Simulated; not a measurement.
# Na3Sb (BiF3 type): G0W0 against its settings

Na3Sb, BiF3 type, relaxed with r2SCAN; one-shot G0W0 without spin-orbit coupling. All values are calculated for a non-magnetic cell, which may be hypothetical.

```xyz
4
Lattice="0.0000 3.7308 3.7308 3.7308 0.0000 3.7308 3.7308 3.7308 0.0000" Properties=species:S:1:pos:R:3 pbc="T T T"
Na    1.8654    1.8654    1.8654
Na    5.5963    5.5963    5.5963
Na    3.7308    3.7308    3.7308
Sb    0.0000    0.0000    0.0000
```

Gaps are read over the mesh points alone. G0W0 values are finite-basis, finite-mesh values.

| start | potentials | frequency model | mesh | empty bands | screening cutoff (eV) | Kohn-Sham gap (eV) | G0W0 gap (eV) | rough cost |
| --- | --- | --- | --- | --- | --- | --- | --- | --- |
| PBE | PAW | contour deformation | 4×4×4 | 390 | 140 | 0.48 | 1.05 | 4 core-minutes |
| PBE | PAW | contour deformation | 4×4×4 | 717 | 210 | 0.48 | 1.06 | 21 core-minutes |
| HSE06 | PAW | contour deformation | 4×4×4 | 390 | 140 | 1.09 | 1.48 | 10 core-minutes |
| r2SCAN | PAW | contour deformation | 4×4×4 | 390 | 140 | 1.13 | 1.48 | 5 core-minutes |
| PBE | PAW | Godby-Needs pole | 4×4×4 | 390 | 140 | 0.48 | 1.13 | 5 core-minutes |
| PBE | PAW | contour deformation | 4×4×4 | 168 | 80 | 0.48 | 1.03 | 50 core-seconds |
| PBE | norm-conserving | contour deformation | 4×4×4 | 390 | 140 | 0.48 | 1.03 | 8 core-minutes |

The quasiparticle gap on this mesh is 1.06 eV (direct at Γ), against 0.48 eV from PBE: +0.58 eV. Renormalisation factors Z lie between 0.67 and 0.72.

Raising bands and cutoff together moves the gap by +0.02 eV (80 to 140 eV), then +0.01 eV (140 to 210 eV); the last step is small, which bounds nothing strictly. Starting from HSE06 (1.09 eV against PBE's 0.48 eV) gives 1.48 eV, +0.43 eV from G0W0@PBE at the same screening cutoff. Starting from r2SCAN (1.13 eV against PBE's 0.48 eV) gives 1.48 eV, +0.43 eV from G0W0@PBE at the same screening cutoff. The Godby-Needs plasmon pole differs from contour deformation by +0.08 eV. Norm-conserving potentials (wave cutoff 1197 eV against 420 eV) shift the quasiparticle gap by -0.02 eV and the PBE gap by 0.00 eV. On these meshes the dielectric constant comes out too large, which adds an error that these runs don't bound. r2SCAN runs take a wave cutoff of 500 eV.

Hardware used for the timed runs behind this: 2 threads of Intel Xeon Platinum 8375C (Ice Lake). The hosts were shared with other jobs. The program was a development build.
